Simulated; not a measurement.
SnS2 built on the 3R-MoS2 prototype, relaxed with r2SCAN+rVV10, was run under altered settings. All numbers are computed, without spin polarisation but where a row says otherwise.

```
Sn S
1.0
     1.78954    1.03319    6.08114
    -1.78954    1.03319    6.08114
     0.00000   -2.06638    6.08114
Sn S
1 2
Direct
  0.00000 0.00000 0.00000
  0.42113 0.42113 0.42113
  0.24553 0.24553 0.24553
```

The base run's other keys:
```yaml
kpoints:
  mp_grid: { grid: [4, 4, 4] }
hamiltonian:
  xc: hse06
scf:
  occupations: { method: fixed }
  n_extra_bands: 4
```

It takes 17 iterations with 1293 plane waves at 420 eV and 13 k points, and leaves a mean stress of +0.05 GPa. The gap over this mesh is 1.451 eV. It ran on 4 threads of Arm Neoverse N1 (shared host).

Outcomes, with energy and stress as changes against the base:
```
                                  setting    outcome  ΔF (meV/atom)  Δ mean stress (GPa)  gap on the mesh (eV)  iterations  wall time
                     hamiltonian.xc: pbe0  converged              –                 -0.2                 2.136          20       25 s
PBE hybrid, exx coeff 0.35, omega 0.3 1/Å  converged              –                 -0.8                 1.511          20       26 s
 PBE hybrid, exx coeff 0.3, omega 0.3 1/Å  converged              –                 -0.3                 1.390          18       23 s
 PBE hybrid, exx coeff 0.4, omega 0.3 1/Å  converged              –                 -1.4                 1.634          21       26 s
              scf.eigensolver.kind: dense    cut off              –                    –                     –          14    2.6 min
```
A dash marks a value that wasn't obtained or can't be compared. «Cut off» means the job's short time limit, which needn't be the setting's fault. Stress is positive in compression. The base took 24 s.

- hamiltonian.xc: pbe0. The mean stress moves by -0.2 GPa and the gap on the mesh by +0.685 eV (to 2.136). It's another functional on the same cell, so totals aren't comparable.
- PBE hybrid, exx coeff 0.35, omega 0.3 1/Å. That is 35 % exact exchange, screened with ω = 0.3 1/Å, against HSE06's 25 % screened at 0.208 1/Å. The mean stress moves by -0.8 GPa and the gap on the mesh by +0.059 eV (to 1.511). Totals of different functionals aren't comparable.
- PBE hybrid, exx coeff 0.3, omega 0.3 1/Å. That is 30 % exact exchange, screened with ω = 0.3 1/Å, against HSE06's 25 % screened at 0.208 1/Å. The mean stress moves by -0.3 GPa and the gap on the mesh by -0.061 eV (to 1.390). Totals of different functionals aren't comparable.
- PBE hybrid, exx coeff 0.4, omega 0.3 1/Å. That is 40 % exact exchange, screened with ω = 0.3 1/Å, against HSE06's 25 % screened at 0.208 1/Å. The mean stress moves by -1.4 GPa and the gap on the mesh by +0.182 eV (to 1.634). Totals of different functionals aren't comparable.
- scf.eigensolver.kind: dense. The run had no result when its short time limit came, after 14 iterations (the base needs 17). Error: SIGTERM received: cancelled by the caller after 2 completed SCF iterations

No spin-orbit coupling is included; it can move band edges with weight on the heavy atoms by tenths of an eV.

The stress of a hybrid is loosely converged in these runs.

The meshes of the hybrids are coarse, so their gaps aren't converged to the digits shown.
